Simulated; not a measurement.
Method: DFT PBE, scalar-relativistic, plane waves, PAW, and for the lanthanide a 4f-in-core norm-conserving potential. Cutoff 660 eV, Γ-centred meshes of about 0.25 Å⁻¹ or finer for metals and 0.3 Å⁻¹ for insulators (2π included), Gaussian smearing. No spin polarisation.

All energies are static (0 K, no zero-point motion).

Two relaxed structures of NdBi₂S₃:

A.

```cif
data_structure
_symmetry_space_group_name_H-M 'P4/mmm'
_symmetry_Int_Tables_number 123
_cell_length_a 3.6382
_cell_length_b 3.6382
_cell_length_c 10.7263
_cell_angle_alpha 90.000
_cell_angle_beta 90.000
_cell_angle_gamma 90.000
_cell_volume 141.98
loop_
_atom_site_label
_atom_site_type_symbol
_atom_site_symmetry_multiplicity
_atom_site_Wyckoff_symbol
_atom_site_fract_x
_atom_site_fract_y
_atom_site_fract_z
_atom_site_occupancy
Nd1 Nd 1 a 0.00000 0.00000 0.00000 1
Bi1 Bi 2 g 0.00000 0.00000 0.35135 1
S1 S 2 h 0.50000 0.50000 0.14462 1
S2 S 1 d 0.50000 0.50000 0.50000 1
```

B.

```cif
data_structure
_symmetry_space_group_name_H-M 'I4mm'
_symmetry_Int_Tables_number 107
_cell_length_a 5.6172
_cell_length_b 5.6172
_cell_length_c 11.5625
_cell_angle_alpha 90.000
_cell_angle_beta 90.000
_cell_angle_gamma 90.000
_cell_volume 364.82
loop_
_atom_site_label
_atom_site_type_symbol
_atom_site_symmetry_multiplicity
_atom_site_Wyckoff_symbol
_atom_site_fract_x
_atom_site_fract_y
_atom_site_fract_z
_atom_site_occupancy
Nd1 Nd 2 a 0.00000 0.00000 0.15206 1
Bi1 Bi 4 b 0.00000 0.50000 0.35056 1
S1 S 4 b 0.00000 0.50000 0.12735 1
S2 S 2 a 0.50000 0.50000 0.40340 1
```

Question: Which would you expect to be lower, and how large is the difference?

Answer: B is lower, by 135 meV/atom. A has Nd and Bi ordered on caesium chloride sites, space group P4/mmm (No. 123), 23.7 Å³/atom and no gap on its mesh; B has space group I4mm (No. 107), 30.4 Å³/atom and no gap. Counting S atoms around Bi and Nd (those within 1.25 times the shortest such distance or 1.15 times the sum of covalent radii, 1.27 where that leaves under three; a plus sign parts nearer from farther groups; the shortest distance is added where it exceeds 1.18 times the sum of covalent radii), A has Nd 8, Bi 4+4 from 3.0 Å and B has Nd 5, Bi 1+2+1. The lower one is the more open, so pressure narrows the difference. In A, around Nd lie 8 S at 3.00 Å, 4 Nd at 3.64 Å and 2 Bi at 3.77 Å; around Bi lie 4 S at 3.03 Å, 1 Bi at 3.19 Å, 4 S at 3.40 Å, 4 Bi at 3.64 Å and 1 Nd at 3.77 Å; S on a site of symmetry 4mm is surrounded by 4 Nd at 3.00 Å, 1 S at 3.10 Å, 4 Bi at 3.40 Å and 5 S at 3.64–3.81 Å; 1 more site not described. In B, around Nd lie 5 S at 2.82–2.88 Å and 4 Bi at 3.63 Å; Bi has 1 S at 2.58 Å, 2 S at 2.87 Å, 1 S at 3.20 Å and 2 Nd at 3.63 Å; S on a site of symmetry 2mm is surrounded by 1 Bi at 2.58 Å, 2 Nd at 2.82 Å and 1 Bi at 3.20 Å; 1 more site not described. Both come from trial cells of a structure search.

Spin–orbit coupling, which can matter for Bi, is left out. In P4/mmm, I4mm an odd number of valence electrons (the lanthanide is held trivalent, its 4f shell in the core) allows no gap without spin; another valence of the lanthanide, a larger cell or a magnetic state could open one. Cells relaxed within their symmetry can be saddle points.

The lanthanide is trivalent by construction, without f bands, f moments or other valences.

Wall-clock times, where recorded: PBE cell relaxation (2 runs, 6 atoms), 34 to 84 s each on one thread of AMD EPYC 9R45 (Zen 5); PBE phonon run, 5.2 min on 3 threads of Intel Xeon 6975P-C (Granite Rapids). Launch command of the longest: `dft run input.yaml --threads 3 --pin off --max-ram 8448MiB --backend cpu --events-out ev --progress --plain --runs-dir out`. Each time covers all that its run computed. The hosts were shared with other jobs. The program was a development build.
